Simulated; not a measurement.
Computed with DFT PBE, scalar-relativistic, plane waves, PAW. All cells share a 420 eV cutoff and Γ-centred k meshes spaced at most about 0.3 Å⁻¹ (about 0.25 or finer for metals, 2π included). No spin polarisation.

Temperature and zero-point effects are left out.

Two relaxed structures of Ca4Ge2N:

A. Space group I4/mmm (No. 139), tetragonal, a = 4.884 Å, c = 14.483 Å. Ca on a site of symmetry mmm has 2 N at 2.44 Å and 4 Ge at 3.04 Å; Ca on a site of symmetry 4mm has 1 N at 2.39 Å, 1 Ge at 3.04 Å, 4 Ca at 3.41 Å and 4 Ge at 3.50 Å; around Ge lie 5 Ca at 3.04 Å, 4 Ca at 3.50 Å, 1 Ge at 3.64 Å and 4 N at 3.90 Å; N has 6 Ca at 2.39–2.44 Å and 8 Ge at 3.90 Å.

B. Space group I-42m (No. 121), tetragonal, a = 7.618 Å, c = 6.148 Å. Around Ca lie 1 N at 2.22 Å, 2 Ge at 3.12 Å and 2 Ge at 3.35 Å; around Ge lie 2 Ge at 3.07 Å, 4 Ca at 3.12 Å, 4 Ca at 3.35 Å and 2 N at 3.81 Å; around N lie 4 Ca at 2.22 Å and 4 Ge at 3.81 Å.

Question: Which is lower in energy, and by how much?

Answer: They are level within the accuracy (4 meV/atom apart, with A the lower in these runs). A has space group I4/mmm (No. 139), 24.7 Å³/atom and no gap on its mesh; B has space group I-42m (No. 121), 25.5 Å³/atom and no gap. Counting Ge or N atoms around Ca (for each partner element, those within 1.25 times its shortest distance or 1.15 times the sum of covalent radii, where it is the nearest in units of that sum or under 1.3; a plus sign parts groups by distance over the sum of covalent radii; a slash parts the counts of unlike sites), A has Ca 2+4/6 and B has Ca 1+4. Both come from invented guesses.

The k mesh leaves some 4 meV/atom of noise in the energy of each metallic cell. A magnetic state wasn't ruled out in cells without spin, among them I4/mmm, I-42m. Cells relaxed within their symmetry can be saddle points.
